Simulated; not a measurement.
# CuO (P-6m2): notebook

One crystal, CuO, is run at these levels: LDA+U, PBE, PBEsol; tasks: band structure, density of states, elastic constants.

Program: an electronic-structure code. These are calculated values, not measurements. Logs are shortened: lines on timing, memory, paths and dates and some standing lists are left out, and cuts for length are marked.

### 1 The structure

The structure is hexagonal, space group P-6m2 (No. 187). The conventional cell has a = 2.836 Å, b = 2.836 Å, c = 2.768 Å, α = 90.00°, β = 90.00°, γ = 120.00°. Cu (site symmetry -6m2) has 6 O at 2.14 Å as nearest neighbours. Around O (site symmetry -6m2) lie 6 Cu at 2.14 Å.

Measurements of this composition are mostly on another form, of space group No. 15.

### 2 Band structure, LDA+U

File input.yaml:

```yaml
crystal:
  lattice:
    - [2.83632511, 0.0, 0.0]
    - [-1.41816255, 2.4563296, 0.0]
    - [0.0, 0.0, 2.76811278]
  atoms:
    - { symbol: Cu, position: [0.0, 0.0, 0.0] }
    - { symbol: O, position: [0.6666666667, 0.3333333333, 0.5] }
hamiltonian:
  xc: lda
  pseudopotentials: { kind: paw }
  hubbard: { sites: [{ species: Cu, l: d, u_eff: 4.5 }] }
kpoints:
  mp_grid: { grid: [11, 11, 10] }
  band_path:
    path:
      - [[0.0, 0.0, 0.0], [0.5, 0.0, 0.0], [0.3333333333, 0.3333333333, 0.0], [0.0, 0.0, 0.0], [0.0, 0.0, 0.5], [0.5, 0.0, 0.5], [0.3333333333, 0.3333333333, 0.5], [0.0, 0.0, 0.5]]
      - [[0.5, 0.0, 0.5], [0.5, 0.0, 0.0]]
      - [[0.3333333333, 0.3333333333, 0.0], [0.3333333333, 0.3333333333, 0.5]]
    npoints: 14
scf:
  occupations: { method: fermi_dirac, width: 0.05 }
  n_extra_bands: 6
output:
  forces: true
  stress: true
  eigenvalues: true
  fatbands: false
```

Potentials or basis: built-in PAW.

On the command line:

```bash
> dft run input.yaml --threads 2 --pin off --max-ram 5632MiB --backend cpu --events-out ev --progress --plain --runs-dir out
```

The program printed:

```text
Warning: RAYON_NUM_THREADS=2 ignored (pool sized by the plan → 2); use --threads N
Cu: projections on atomic orbitals take those of the free atom [Ne] 3s2 3p6 3d10 4s1, of charge +0.00 (hamiltonian.pseudopotentials.projection_atoms); the dataset's partial waves leave at most 2.0e-6 of an orbital's norm unspanned inside its sphere
O: projections on atomic orbitals take those of the free atom [He] 2s2 2p4, of charge +0.00 (hamiltonian.pseudopotentials.projection_atoms); the dataset's partial waves leave at most 1.9e-8 of an orbital's norm unspanned inside its sphere
scf.n_extra_bands = 6 over 13 filled bands (N_el = 25.0): the run solves 19 bands
Engine: dft, aarch64-unknown-linux-gnu
Pseudopotentials: kind: paw
Pseudopotential: Cu, paw, valence charge 19, recommended cutoff 420 eV (normal), Cu.paw
Pseudopotential: O, paw, valence charge 6, recommended cutoff 420 eV (normal), O.paw
Functional definition: SPW92
  exchange = slater_x
  correlation = pw_c
Crystal: 2 atoms, lattice volume = 19.285 Å³
Basis set: ecut = 420 eV, 405 PW (Γ)
Bands: 19, of which v1, the nominal top of the filled ones, is band 13 counted from 1 (12 counted from 0)
Symmetry: 12 space group operations
Space group: P-6m2 (ITA 187), of the structure as read, at distance tolerance 2.7e-5 Å
k-points: 96 of 1210 (time reversal used)
Non-local potential: Cu, projectors of the file, l = 0: 3, l = 1: 2, l = 2: 3, l = 3: 1
Non-local potential: O, projectors of the file, l = 0: 2, l = 1: 2, l = 2: 1
PAW form: soft (Blöchl's): semilocal exchange-correlation on the pseudo side does not see the compensation charge
PAW frozen core: Cu, regenerated for the run's functional, and the local potential with it (the file was generated under x = pbe(κ = 0.804, μ = 0.2195149727645171), c = pbe(β = 0.06672455060314922))
PAW frozen core: O, regenerated for the run's functional, and the local potential with it (the file was generated under x = pbe(κ = 0.804, μ = 0.2195149727645171), c = pbe(β = 0.06672455060314922))
PAW one-centre angular grid: Cu, 590 points (default); XC on 64 Gauss nodes
PAW one-centre angular grid: O, 110 points (default); XC on 64 Gauss nodes
Initial density: superposition of atomic densities (chi_scale 0.1, normalization cell, long waves kept (reshape's long-wave potential 0.00 eV rms))
Initial wavefunctions: pseudopotential atomic-orbital guess
Functional: x = slater, c = lda
SCF iter   1: F=—  HF=-7108.227839 eV  |F-HF|=—  |Δ(HF+E_count)|=         —  Δρ=1.22e-1  dr2=2.34e0  ethr=3.10e-3  ⟨swp⟩=5.4  Hψ=7629  notcnv=0  defer=37
preconditioner: auto → none  [metal: Δε(μ)=0.032 eV  Ē_g=19.207 eV  σ=0.050 eV  W_gap=0.15  n_scr=8 (ndim 8)  ℏωp=34.9 eV  f_vac=0.000  D(μ)=1.98/eV (n_scr^D=20)  sad-step TF]
SCF iter   2: F=—  HF=-7107.994527 eV  |F-HF|=—  |Δ(HF+E_count)|=   2.33e-1  Δρ=8.92e-2  dr2=7.67e-1  ethr=3.10e-3  ⟨swp⟩=2.3  Hψ=3912  notcnv=0  defer=110
SCF iter   3: F=—  HF=-7107.873314 eV  |F-HF|=—  |Δ(HF+E_count)|=   1.21e-1  Δρ=1.68e-2  dr2=1.20e-2  ethr=3.07e-3  ⟨swp⟩=2.0  Hψ=3579  notcnv=0  defer=110
SCF iter   4: F=—  HF=-7107.921003 eV  |F-HF|=—  |Δ(HF+E_count)|=   4.77e-2  Δρ=2.06e-2  dr2=3.91e-2  ethr=4.80e-5  ⟨swp⟩=2.1  Hψ=3249  notcnv=0  defer=110
SCF iter   5: F=—  HF=-7107.936961 eV  |F-HF|=—  |Δ(HF+E_count)|=   1.60e-2  Δρ=3.01e-3  dr2=6.37e-4  ethr=4.80e-5  ⟨swp⟩=2.0  Hψ=3914  notcnv=0  defer=110
SCF iter   6: F=—  HF=-7107.935948 eV  |F-HF|=—  |Δ(HF+E_count)|=   1.01e-3  Δρ=3.32e-4  dr2=9.54e-6  ethr=2.55e-6  ⟨swp⟩=2.0  Hψ=3448  notcnv=0  defer=110
SCF iter   7: F=—  HF=-7107.935947 eV  |F-HF|=—  |Δ(HF+E_count)|=   1.14e-6  Δρ=6.79e-5  dr2=6.22e-7  ethr=3.82e-8  ⟨swp⟩=2.0  Hψ=2927  notcnv=0  defer=110
SCF iter   8: F=-7107.935948 eV  HF=-7107.935948 eV  |F-HF|=1.95e-8  |Δ(HF+E_count)|=   4.72e-7  Δρ=1.43e-5  dr2=2.71e-8  ethr=4.00e-10  ⟨swp⟩=8.3  Hψ=7930  notcnv=0
SCF 1 converged in 8 iterations: F = -7107.935948 eV  dr2 = 2.71e-8
NSCF: frozen V_eff on 129 k-points
SCF converged after 8 iterations
Free energy (F): -7107.935948 eV
Harris-Foulkes:  -7107.935948 eV  (|F-HF|=1.95e-8)
Internal energy: -7107.915537 eV  (E = F + TS)
E sigma→0 (E₀):  -7107.925742 eV
Entropy (-TS):   -0.020411 eV (-10.205 meV/atom)
Fermi energy:    11.471759 eV
--- Per-component energies (eV) ---
  E_band       = -421.047824
  E_kinetic    = 469.848878
  E_local      = -4672.334928  (includes V_loc(G=0)·N_el)
  E_nonlocal   = 453.711037
  E_hartree    = 2026.413338
  E_xc         = -158.984512
  E_vxc        = -205.348366  (∫ρ·V_xc dr)
  E_hubbard    = 0.849823  (on-site DFT+U / exact-exchange correction)
  E_vhub       = -19.873562  (the Hubbard potential's part of the band-sum identity)
  E_paw        = -1746.129859  (= ΣΔE_a)
  E_vpaw       = -499.870372  (= ΣTr[D̂ρ^β])
  E_aug_tail   = 0.002351  (compensation charges beyond the density's cutoff)
  E_ewald      = -3481.838246
  E_core_change = 0.546582  (= ΣΔE_core)
  E_smearing   = -0.020411  (= −TS)
  E_closure    = -0.000000  (closes the sum)
  Σ components = -7107.935948   (vs F -7107.935948, Δ=0.00e0)
--- Forces (eV/Å), atoms counted from 1 ---
  atom   1  Cu    -0.00000000    -0.00000000     0.00000000
  atom   2  O      0.00000000     0.00000000    -0.00000000
  max |Σ_I F_I| component: 9.25e-18 eV/Å
--- Stress (GPa, compression-positive) ---
       -9.294007       0.000000      -0.000000
        0.000000      -9.294007       0.000000
       -0.000000       0.000000     -21.535777
  P = ⅓ Tr σ = -13.3746 GPa (-133.746 kbar)
--- Band table (eV; the first three rows and the last of 96) ---
  k-point 0: bands = ["-98.3851", "-56.3408", "-56.1526", "-56.1526", "-7.0703", "7.2515", "7.3204", "7.3204", "9.1533", "9.1533", "9.2607", "11.3148", "11.3148", "13.1763", "27.2499", "28.6297", "28.6297", "30.5035", "33.1903"]
  k-point 1: bands = ["-98.3849", "-56.3431", "-56.1524", "-56.1524", "-6.9866", "7.0283", "7.3692", "7.3692", "8.9599", "9.0585", "9.0585", "11.3464", "11.3464", "13.7597", "26.5213", "28.8544", "28.8544", "31.0575", "33.5157"]
  k-point 2: bands = ["-98.3848", "-56.3491", "-56.1519", "-56.1519", "-6.7571", "6.2113", "7.5029", "7.5029", "8.7807", "8.8309", "8.8309", "11.3992", "11.3992", "14.9662", "24.9120", "29.5186", "29.5186", "32.4039", "34.2558"]
  k-point 95: bands = ["-98.3813", "-56.3605", "-56.1706", "-56.1659", "-5.2903", "5.6038", "5.6282", "7.6520", "8.3601", "9.0731", "9.4416", "10.5000", "12.0118", "18.0976", "19.9085", "24.4639", "26.7285", "27.1190", "37.3017"]
Occupation matrices written to <dir>
```

bands.tsv:

```text
# k_distance	band_0	band_1	band_2	band_3	band_4	band_5	band_6	band_7	band_8	band_9	band_10	band_11	band_12	band_13	band_14	band_15	band_16	band_17	band_18
# fermi_ev = 11.471759
[... 146 lines left out ...]
10.231103	-109.853024	-67.831177	-67.640599	-67.640095	-16.776454	-5.870814	-5.756435	-3.949616	-3.123414	-2.347713	-2.087133	-0.852068	0.379293	7.012304	8.170534	13.207228	15.032345	15.783665	25.718144
10.312169	-109.852971	-67.831969	-67.640498	-67.640004	-16.757810	-5.896357	-5.813823	-3.824686	-3.120014	-2.390502	-2.082737	-0.885157	0.496366	6.879045	8.070508	13.095468	15.195385	15.700746	25.708978
10.393235	-109.852959	-67.832243	-67.640465	-67.639974	-16.751458	-5.904917	-5.833336	-3.779598	-3.118817	-2.407491	-2.081454	-0.896084	0.536881	6.832772	8.036048	13.058498	15.250836	15.673442	25.703358
```

occupation_matrices:

```text
# The occupation matrices of the corrected shells as a run of the program 0.0.0 ended. An entry of
# hamiltonian.hubbard.sites starts from them by `starting_ns: <path of this file>`, where that key's refused
# combinations let it.
# Free energy -7107.935948 eV.
# projection_atom_Cu: [Ne] 3s2 3p6 3d10 4s1
# projection_atom_O: [He] 2s2 2p4
format: dft-occupation-matrices/1
state: converged
spin: unpolarized
projectors: all-electron-ortho-atomic
projection_frame: null
lattice: # Å
  - [2.836325110778446, -2.8867515474207866e-9, 0.0]
  - [-1.418162552889223, 2.456329600769222, 0.0]
  - [0.0, 0.0, 2.76811278]
atoms: # fractions of the lattice vectors
  - {symbol: Cu, position: [-3.700743415524894e-17, 0.0, 0.0]}
  - {symbol: O, position: [0.6666666666666666, 0.3333333333333333, 0.5]}
sites: # a site counts the atoms from 0
  - {site: 0, l: d, shell: 3, starting_ns: [{spin: up, occupation_matrix: site0_d}]} # 9.588 electrons, filled orbitals 5
occupation_matrices: # on the real harmonics m = 0, +1, -1, ... of the Cartesian axes; of spinors up first
  site0_d:
    matrix:
      - [0.9969243605262945, -2.0081457113504952e-17, 6.403569081242511e-19, -2.1019969619062717e-17, 5.465734202042549e-17]
      - [-2.008484524529397e-17, 0.9080468333461125, -3.903127820947816e-17, -3.447762908503904e-17, 1.5720931501039814e-18]
      - [6.301925127571995e-19, -2.5587171270657905e-17, 0.9080468333461125, 1.0570971181733668e-18, -3.550762114890027e-17]
      - [-2.110128478199913e-17, -3.458604930228759e-17, 1.0028870095490916e-18, 0.9905161777297979, -4.494018004952416e-17]
      - [5.46979996018937e-17, 1.734723475976807e-18, -3.5453411040275995e-17, -5.3044591288853304e-17, 0.9905161777297982]
```

It took 3.9 s on 2 threads of Arm Neoverse V2, shared host; peak memory 0.3 GiB.

What came out:

```
Free energy            : -7107.9359 eV
Pressure               : -13.4 GPa
Band gap on the k mesh : none (metal or under the smearing width)
```

Levels at the corners of the path, in eV from the Fermi level:
```tsv
point	band 9	band 10	band 11	band 12	band 13	band 14	band 15	band 16
Γ	-2.32	-2.32	-2.21	-0.16	-0.16	1.70	15.78	17.16
M	-2.88	-2.44	-1.90	-1.73	0.34	6.57	9.28	15.97
K	-2.70	-2.63	-2.54	-2.18	0.60	9.41	10.00	10.92
Γ	-2.32	-2.32	-2.21	-0.16	-0.16	1.70	15.78	17.16
A	-3.19	-3.19	-2.22	-0.08	-0.08	7.63	8.16	21.47
L	-2.50	-2.34	-2.13	-1.40	0.61	5.73	11.93	11.96
H	-3.12	-2.41	-2.08	-0.90	0.54	6.83	8.04	13.06
A	-3.19	-3.19	-2.22	-0.08	-0.08	7.63	8.16	21.47
L	-2.50	-2.34	-2.13	-1.40	0.61	5.73	11.93	11.96
M	-2.88	-2.44	-1.90	-1.73	0.34	6.57	9.28	15.97
K	-2.70	-2.63	-2.54	-2.18	0.60	9.41	10.00	10.92
H	-3.12	-2.41	-2.08	-0.90	0.54	6.83	8.04	13.06
```

Eigenvalues of the final occupation matrices:
```tsv
site	spin	trace	eigenvalues
site 1	1	4.79	0.91 0.91 0.99 0.99 1.00
```

Caveat: the pressure holds a Pulay correction of +1.0 GPa for the finite cutoff; an odd number of electrons without spin polarisation forces a metal; a magnetic or distorted state may lie lower; the run has no spin polarisation; U without spin polarisation on a metal has little footing; the PAW data sets come from PBE, with cores solved anew for the run's functional, which leaves a small shift of forces and pressure.

### 3 Density of states, PBE

File input.yaml:

```yaml
crystal:
  lattice:
    - [2.83632511, 0.0, 0.0]
    - [-1.41816255, 2.4563296, 0.0]
    - [0.0, 0.0, 2.76811278]
  atoms:
    - { symbol: Cu, position: [0.0, 0.0, 0.0] }
    - { symbol: O, position: [0.6666666667, 0.3333333333, 0.5] }
hamiltonian:
  xc: pbe
  pseudopotentials: { kind: paw }
kpoints:
  mp_grid: { grid: [11, 11, 10] }
scf:
  occupations: { method: fermi_dirac, width: 0.05 }
  n_extra_bands: 6
output:
  forces: true
  stress: true
  eigenvalues: true
  dos: { projected: false, de: 0.05, nscf_kmesh: { grid: [17, 17, 15] } }
```

Potentials or basis: built-in PAW.

On the command line:

```bash
> dft run input.yaml --threads 2 --pin off --max-ram 5632MiB --backend cpu --events-out ev --progress --plain --runs-dir out
```

Wall time 3.8 s (2 threads of Arm Neoverse V2, shared host); peak memory 0.31 GiB.

It converged, with:

```
Free energy                          : -7190.5430 eV
Pressure                             : -0.5 GPa
Band gap on the k mesh               : none (metal or under the smearing width)
Density of states at the Fermi level : 2.48 states/eV per cell
```

Stress tensor (GPa, compression positive):
```
 2.93  0.00  0.00
 0.00  2.93  0.00
 0.00  0.00 -7.35
```

Levels at points of the mesh, in eV from the Fermi level:
```csv
k point,band 11,band 12,band 13,band 14,band 15,band 16
"(0.00, 0.00, 0.00)",-1.72,-0.14,-0.14,1.05,15.17,16.62
"(0.00, 0.00, -0.50)",-1.50,-0.18,-0.18,7.12,7.60,20.89
```

States per cell in windows of 1 eV (zero at the Fermi level; states under -8 eV left out):
```tsv
from (eV)	total
-8.0	0.06
-7.0	0.77
-6.0	1.53
-5.0	1.71
-4.0	1.93
-3.0	2.06
-2.0	4.44
-1.0	2.40
0.0	1.10
1.0	0.01
2.0	0.05
3.0	0.10
4.0	0.18
5.0	0.53
6.0	0.93
7.0	0.18
```

Caveat: the pressure holds a Pulay correction of +0.7 GPa for the finite cutoff; an odd number of electrons without spin polarisation forces a metal; a magnetic or distorted state may lie lower; the run has no spin polarisation; semilocal functionals often make such compounds metallic where correlation or magnetic order opens a gap, which also shifts bond lengths. With open d or f shells a metallic result of PBE can be an artefact of self-interaction; +U or a hybrid may open a gap.

(Continued in part 2 of 2.)
